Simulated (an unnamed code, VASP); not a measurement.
One calculation of TiO, two programs

```
Ti O
1.0
     3.00939    0.00000    0.00000
     0.00000    3.00939    0.00000
     0.00000    0.00000    3.68042
Ti O
1 1
Direct
  0.00000 0.00000 0.00000
  0.00000 0.00000 0.50000
```

The cell was built by a generator and needn't be a form met in nature.

Alike in both runs: task single point; functional HSE(alpha, omega); k mesh 5 × 5 × 4; occupations fermi-dirac, width 0.05 eV; no spin polarisation.

|  | VASP | unnamed code |
| --- | --- | --- |
| version | VASP 6.6.1 | unnamed code |
| potentials or method | VASP PAW PBE potentials, release 64 (Ti_sv, O) | unnamed-code PAW |
| plane-wave cutoff (eV) | 520 | 420 |
| valence electrons in the cell | 18 | 18 |

The unnamed code gave:

* gap on the k mesh at the Fermi level (eV): none
* pressure (GPa): -0.4
* largest component of the traceless stress (GPa): 1.19

Problem. Estimate VASP's values.

Solution. gap on the k mesh at the Fermi level (eV): none; pressure (GPa): -0.2; largest component of the traceless stress (GPa): 0.40.

A gap of «none» marks a metal or a gap that the smearing closes. With one functional, cell and mesh, what is left measures potentials, basis and numerics.

Caveats: the k mesh is coarse (spacing up to 0.43 Å⁻¹), so the values aren't converged, least of all with exact exchange; the PAW data sets were made with another functional, which shifts forces and pressure a little (VASP); the pressure holds a Pulay correction of +0.3 GPa for the finite cutoff (unnamed code); the PAW data sets come from PBE, with cores solved anew for the run's functional, which leaves a small shift of forces and pressure (unnamed code); the thresholds are loose for stress (unnamed code).

Time and hardware:

|  | VASP | unnamed code |
| --- | --- | --- |
| wall time | not given | 20 s |
| run on | 1 core | 1 thread |
| processor | AMD EPYC 9R45 (Zen 5) | Intel Xeon at 2.3 GHz |
| launch command | `mpirun -np 1 vasp_std > vasp.out` | `dft run input.yaml --threads 1 --pin off --max-ram 3584MiB --backend cpu --events-out ev --progress --plain --runs-dir out` |

Each run was timed once on a shared host, so it is rough. A time includes anything else that the run computed. The unnamed code was a development build. These times show the scale of the cost.
